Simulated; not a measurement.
# Calculated with an electronic-structure code: LiPbO3, settings compared

The command:

```bash
dft run input.yaml --threads 1 --pin off --max-ram 2560MiB --backend cpu --events-out ev --progress --plain --runs-dir out
```

input.yaml:

```yaml
crystal:
  lattice:
    - [2.808783, 4.864949, 0.0]
    - [-2.808783, 4.864949, 0.0]
    - [0.0, -3.2433, 5.007558]
  atoms:
    - { symbol: Li, position: [0.2808, 0.2808, 0.8424] }
    - { symbol: Li, position: [0.7808, 0.7808, 0.3424] }
    - { symbol: Pb, position: [0.0009, 0.0009, 0.0027] }
    - { symbol: Pb, position: [0.5009, 0.5009, 0.5027] }
    - { symbol: O, position: [0.11927, 0.3637, 0.2094] }
    - { symbol: O, position: [0.72643, 0.11927, 0.2094] }
    - { symbol: O, position: [0.3637, 0.72643, 0.2094] }
    - { symbol: O, position: [0.22643, 0.8637, 0.7094] }
    - { symbol: O, position: [0.8637, 0.61927, 0.7094] }
    - { symbol: O, position: [0.61927, 0.22643, 0.7094] }
  symmetry: { tolerance: 0.0003 }
kpoints:
  mp_grid: { grid: [4, 4, 4], shift: [0, 0, 0] }
magnetization:
  spin_polarized: false
scf:
  occupations: { method: fermi_dirac }
hamiltonian:
  pseudopotentials: { kind: paw }
  xc: pbe
basis:
  ecutwfc: 420
output:
  forces: true
  stress: true
  eigenvalues: true
```

Origin of the cell: a known structure type with other elements, at an estimated volume, so it need not be a known compound.

The smearing width isn't typed, so it takes its default of 0.1 eV.

Output of this run (shortened):

```
Warning: crystal.lattice misses the space group found at crystal.symmetry.tolerance 3.0e-4 in a digit that the deck types, which is why this is a warning: making the lattice exact moves one o […]
Pseudopotentials: kind: paw
Pseudopotential: Li, paw, valence charge 3, recommended cutoff 420 eV (normal), Li.paw
Pseudopotential: Pb, paw, valence charge 14, recommended cutoff 420 eV (normal), Pb.paw
Pseudopotential: O, paw, valence charge 6, recommended cutoff 420 eV (normal), O.paw
Functional definition: PBE
  exchange = pbe_x(kappa = kappa, mu = beta*pi^2/3)
  correlation = pbe_c(beta = beta)
Crystal: 10 atoms, lattice volume = 136.852 Å³
Basis set: ecut = 420 eV, 2657 PW (Γ), exchange–correlation on 80×80×80 points (8 copies of the dense FFT grid, shifted against one another)
Bands: 45, of which v1, the nominal top of the filled ones, is band 35 counted from 1 (34 counted from 0)
Symmetry: 6 space group operations
[… 8 lines left out …]
Initial density: superposition of atomic densities (neutral atoms: chi_scale 0, normalization atom), corrected by the library's trained network
Functional: x = pbe(κ = 0.804, μ = 0.219515), c = pbe(β = 0.066725)
SCF iter   1: F=—  HF=-27619.742718 eV  Δρ=6.96e-3  dr2=3.55e-2  defer=22
SCF iter   2: F=—  HF=-27619.733269 eV  Δρ=3.17e-3  dr2=4.49e-3  defer=37
SCF iter   3: F=—  HF=-27619.733082 eV  Δρ=8.60e-4  dr2=7.02e-4  defer=37
SCF iter   4: F=—  HF=-27619.733074 eV  Δρ=3.39e-4  dr2=1.56e-4  defer=37
SCF iter   5: F=—  HF=-27619.733036 eV  Δρ=8.42e-5  dr2=8.29e-6  defer=37
SCF iter   6: F=—  HF=-27619.733007 eV  Δρ=1.71e-5  dr2=2.65e-7  defer=37
SCF iter   7: F=-27619.733007 eV  HF=-27619.733007 eV  Δρ=3.71e-6  dr2=1.15e-8
SCF 1 converged in 7 iterations: F = -27619.733007 eV  dr2 = 1.15e-8
SCF converged after 7 iterations
Free energy (F): -27619.733007 eV
Harris-Foulkes:  -27619.733007 eV  (|F-HF|=7.37e-9)
Internal energy: -27619.303989 eV  (E = F + TS)
E sigma→0 (E₀):  -27619.518498 eV
Entropy (-TS):   -0.429018 eV (-42.902 meV/atom)
Fermi energy:    4.541207 eV
--- Per-component energies (eV) ---
  E_band       = -405.138020
  E_kinetic    = 1664.517730
  E_local      = -4924.198778  (includes V_loc(G=0)·N_el)
  E_nonlocal   = 934.430454
  E_hartree    = 1852.857570
  E_xc         = -892.308845
  E_vxc        = -841.278133  (∫ρ·V_xc dr)
  E_paw        = -21823.504889  (= ΣΔE_a)
  E_vpaw       = -944.342883  (= ΣTr[D̂ρ^β])
  E_aug_tail   = 0.014275  (compensation charges beyond the density's cutoff)
  E_ewald      = -4431.111506
  E_smearing   = -0.429018  (= −TS)
  Σ components = -27619.733007   (vs F -27619.733007, Δ=0.00e0)
--- Forces (eV/Å), atoms counted from 1 ---
  atom   1  Li    -0.000000    -0.000000     0.025878
  atom   2  Li     0.000000    -0.000000     0.025878
  atom   3  Pb     0.000000     0.000000    -1.373624
[… 2 lines left out …]
  atom   6  O     -0.559835    -1.145253     0.449254
  atom   7  O      1.271736     0.087795     0.449254
  atom   8  O     -1.271736     0.087795     0.449254
  atom   9  O      0.711901     1.057458     0.449254
  atom  10  O      0.559835    -1.145253     0.449254
  max |Σ_I F_I| component: 3.30e-5 eV/Å
--- Stress (GPa, compression-positive) ---
        1.018895       0.000000      -0.000000
        0.000000       1.018895       0.000000
       -0.000000       0.000000      -0.980263
  P = ⅓ Tr σ = 0.3525 GPa (3.525 kbar)
```

The same input was run again with these changes:

1. `scf.n_extra_bands` default → 2
2. `kpoints.mp_grid.shift` [0, 0, 0] → [0.5, 0.5, 0.5]; `hamiltonian.pseudopotentials` { kind: paw } → { kind: nc, accuracy: standard }
3. `basis.xc_grid` default → 2; `scf.eigensolver.kind` default → davidson; `basis.precision` default → f64
4. `basis.ecutwfc` 420 → "500 eV"

```csv
run,end,SCF iterations,P (GPa),max force component (eV/Å),moment (μB),ΔE(σ→0) (meV/atom)
base,converged,7,0.35,1.374,–,0
1,converged,7,0.35,1.374,–,0.00
2,converged,13,4.06,1.765,–,–
3,converged,6,0.35,1.374,–,0.00
4,converged,7,0.37,1.375,–,-3.35
```

Energies are compared only where functional, datasets, charge and starting cell are the same.

Caveats of the base run: no spin, though holes on the anions or broken bonds may carry moments; no spin-orbit coupling, though heavy elements are present; the k mesh is coarse if the cell is a metal.

Run 2: the cutoff lies below the datasets' advice; the k mesh keeps only part of the crystal's symmetry.

The base run ran for 6.3 s of wall time on 1 CPU thread(s) of a shared host, from the program's own first density.
